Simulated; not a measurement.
Zincblende LuAs, relaxed with r2SCAN in a plane-wave code. It is cubic, F-43m (No. 216); conventional cell a = 6.311 Å, 31.42 Å³ an atom. Lu has 4 As at 2.73 Å; As has 4 Lu at 2.73 Å.

The axes x, y and z are those of this cell:
```
CELL_PARAMETERS angstrom
0.00000 3.15538 3.15538
3.15538 0.00000 3.15538
3.15538 3.15538 0.00000
ATOMIC_POSITIONS crystal
Lu 0.00000 0.00000 0.00000
As 0.25000 0.25000 0.25000
```

Unstrained: The PBE gap is direct at X: 1.648 eV. r2SCAN gives a direct gap of 1.982 eV at X. With HSE06 the gap is 2.373 eV and direct, at X. Meshes: PBE 8×8×8, r2SCAN 8×8×8, HSE06 6×6×6. Strains are changes of length per length. After each strain the atoms were relaxed again with r2SCAN in this cell and within any symmetry left, so distortions that break it or need a larger cell weren't tested; points keep the names that they have in the unstrained zone. Values at 0 K without nuclear motion; spin polarisation is off, and the phase may be a hypothetical one.

Q: Estimate what uniaxial +5.0 % along [111], other directions held does to the gap.

A: PBE: the gap goes from 1.648 to 1.612 eV (-0.036 eV). r2SCAN: the gap goes from 1.982 to 1.937 eV (-0.045 eV). HSE06: the gap goes from 2.373 to 2.323 eV (-0.050 eV). The r2SCAN energy rises by 19.5 meV an atom.

Q: Estimate what uniaxial -1.0 % along z, other directions held does to the gap.

A: PBE: the gap goes from 1.648 to 1.606 eV (-0.042 eV). r2SCAN: the gap goes from 1.982 to 1.940 eV (-0.042 eV). HSE06: the gap goes from 2.373 to 2.329 eV (-0.044 eV). The r2SCAN energy rises by 0.6 meV an atom.

Q: One strain changed the r2SCAN stress by xx -0.83, yy -0.83, zz -0.83 GPa (compression positive) and the gap by +0.019 eV (PBE), +0.018 eV (r2SCAN), +0.019 eV (HSE06). Which kind of strain was it, and roughly how large?

A: Isotropic +0.5 % on every length. The pattern of the stress gives the kind; the size needs the stiffness, so it is an estimate.

Q: Apply epitaxial +4.0 % in the xy plane, free normal strain -8.05 %. How far does the gap move, against the unstrained cell?

A: PBE: the gap goes from 1.648 to 1.336 eV (-0.312 eV). r2SCAN: the gap goes from 1.982 to 1.666 eV (-0.316 eV). HSE06: the gap goes from 2.373 to 2.031 eV (-0.342 eV). The r2SCAN energy rises by 5.4 meV an atom.

Q: One strain changed the r2SCAN stress by xx +1.81, yy +1.81, zz +1.81 GPa (compression positive) and the gap by -0.041 eV (PBE), -0.038 eV (r2SCAN), -0.042 eV (HSE06). Which kind of strain was it, and roughly how large?

A: Isotropic -1.0 % on every length. The pattern of the stress gives the kind; the size needs the stiffness, so it is an estimate.

The runs are scalar-relativistic, without spin-orbit coupling.

The meshes of the hybrids are coarse, so their gaps aren't converged to the digits shown.

Wall time of the runs with 2 atoms in the input: PBE single point (6 runs), 2 to 4.4 s each; r2SCAN single point (6 runs), 4.2 to 9.5 s each; HSE06 single point (6 runs), 58 to 79 s each. They ran on 4 threads of Arm Neoverse V2. Launch command: `dft run input.yaml --threads 4 --pin off --max-ram 4608MiB --backend cpu --events-out ev --progress --plain --runs-dir out`. The times give a sense of scale, and aren't a controlled comparison. The hosts were shared, and the program was a development build.
